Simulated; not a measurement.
All numbers below come from an electronic-structure code, DFT PBE, scalar-relativistic, plane waves, PAW. Settings: cutoff 420 eV, Γ-centred meshes spaced at most about 0.3 Å⁻¹, and about 0.25 Å⁻¹ or finer for metals (2π included), Gaussian smearing. No spin polarisation.

All energies are static (0 K, no zero-point motion).

Problem. Which of these relaxed structures of Sc2BSb3 is the lowest in energy?
1. Space group Amm2 (No. 38), orthorhombic, a = 3.871 Å, b = 3.357 Å, c = 21.313 Å. Sc on its first site is surrounded by 8 Sb at 3.08 Å and 2 Sc at 3.36 Å; Sc on its second site has 4 B at 2.62 Å, 2 Sb at 2.95 Å, 4 Sb at 3.13 Å and 2 Sc at 3.36 Å; B has 3 Sb at 2.35–2.37 Å and 4 Sc at 2.62 Å; Sb on its first site has 4 Sc at 3.08 Å, 4 Sb at 3.21–3.43 Å and 2 Sb at 3.87 Å; 2 more sites not described.
2. Space group P3m1 (No. 156), trigonal, a = 3.917 Å, c = 10.404 Å. Sc on its first site is surrounded by 1 B at 2.72 Å and 6 Sb at 2.88–3.00 Å; around Sc on its second site lie 6 Sb at 2.87–2.94 Å; B has 4 Sb at 2.25–2.38 Å and 1 Sc at 2.72 Å; Sb on its first site is surrounded by 1 B at 2.25 Å and 3 Sc at 2.94 Å; 2 more sites not described.

Solution. 2. The other, cell 1, lies 48 meV/atom higher. Origin: cell 1, invented, then shaken at random and relaxed again; cell 2, invented.

These runs have no spin–orbit coupling, which can matter for Sb. Cells relaxed within their symmetry can be saddle points. Some structure types and database cells were kept out of the candidates from the start, so a known form may be missing.
